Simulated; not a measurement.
Theory: DFT PBE, scalar-relativistic, plane waves, PAW. Cutoff 420 eV, Γ-centred meshes of about 0.25 Å⁻¹ or finer for metals and 0.3 Å⁻¹ for insulators (2π included), Gaussian smearing. Collinear spin where magnetic atoms keep a moment.

These are static total energies at zero pressure.

Two relaxed structures of LaTiF5:

1. (ferromagnetic moments up to 1.3 μB)

```
La Ti F
1.0
     4.78856   -3.50851    0.00000
     4.78856    3.50851    0.00000
    -3.38743    0.00000    7.33056
La Ti F
2 2 10
Direct
  0.44702 0.55298 0.75000
  0.55298 0.44702 0.25000
  0.00000 0.00000 0.00000
  0.00000 0.00000 0.50000
  0.69718 0.31653 0.96837
  0.30282 0.68347 0.03163
  0.31653 0.69718 0.46837
  0.68347 0.30282 0.53163
  0.90369 0.09631 0.25000
  0.09631 0.90369 0.75000
  0.25907 0.21155 0.11920
  0.74093 0.78845 0.88080
  0.78845 0.74093 0.38080
  0.21155 0.25907 0.61920
```

2. (ferromagnetic moments up to 1.4 μB)

```
La Ti F
1.0
     3.75824    0.00000    0.00000
     0.00000    3.75824    0.00000
     0.00000    0.00000    6.06997
La Ti F
1 1 5
Direct
  0.00000 0.00000 0.00000
  0.50000 0.50000 0.50000
  0.50000 0.50000 0.00000
  0.00000 0.50000 0.29168
  0.50000 0.00000 0.29168
  0.00000 0.50000 0.70832
  0.50000 0.00000 0.70832
```

Problem. Which form is favoured at zero pressure, and by what margin per atom?

Solution. Cell 1 is lower, by 65 meV/atom. Cell 1 has space group C2/c (No. 15), 17.6 Å³/atom and a gap of 0.24 eV on its mesh; cell 2 has space group P4/mmm (No. 123), 12.2 Å³/atom and a gap of 0.07 eV. Counting F atoms around La and Ti (those within 1.25 times the shortest such distance or 1.15 times the sum of covalent radii, 1.27 where that leaves under three), cell 1 has La 7, Ti 6 and cell 2 has La 12, Ti 8. The lower one is the more open, so pressure narrows the difference. In cell 1, La is surrounded by 7 F at 2.31–2.50 Å and 2 Ti at 3.73 Å; around Ti lie 6 F at 2.05–2.19 Å and 2 La at 3.73 Å; F on a site of symmetry 1 is surrounded by 1 Ti at 2.19 Å and 2 La at 2.44–2.50 Å; 2 more sites not described. In cell 2, La is surrounded by 12 F at 2.58–2.66 Å, 4 La at 3.76 Å and 8 Ti at 4.03 Å; Ti is surrounded by 8 F at 2.26 Å, 2 F at 3.03 Å, 4 Ti at 3.76 Å and 8 La at 4.03 Å; F on a site of symmetry 4/mmm has 8 F at 2.58 Å, 4 La at 2.66 Å and 2 Ti at 3.03 Å; 1 more site not described. Both come from trial cells of a structure search.

Kohn–Sham gaps at this level usually fall short of measured ones. The magnetic state reached may not be the lowest. Small gaps are read on the mesh alone, and bands can cross between its points. Cells relaxed within their symmetry can be saddle points. Some candidate types were left out of the draw beforehand, so a known form may be missing.

Timing: of two of the runs behind this (PBE cell relaxation; inputs of 7 to 14 atoms), the shorter took 3.7 min of wall time and the longer 9.7 min, on 1 to 4 threads of Intel Xeon Platinum 8259CL (Skylake/Cascade Lake). Launch command of the longer: `dft run input.yaml --threads 4 --pin off --max-ram 10240MiB --backend cpu --events-out ev --progress --plain --runs-dir out`. The hosts were shared, and the program was a development build.
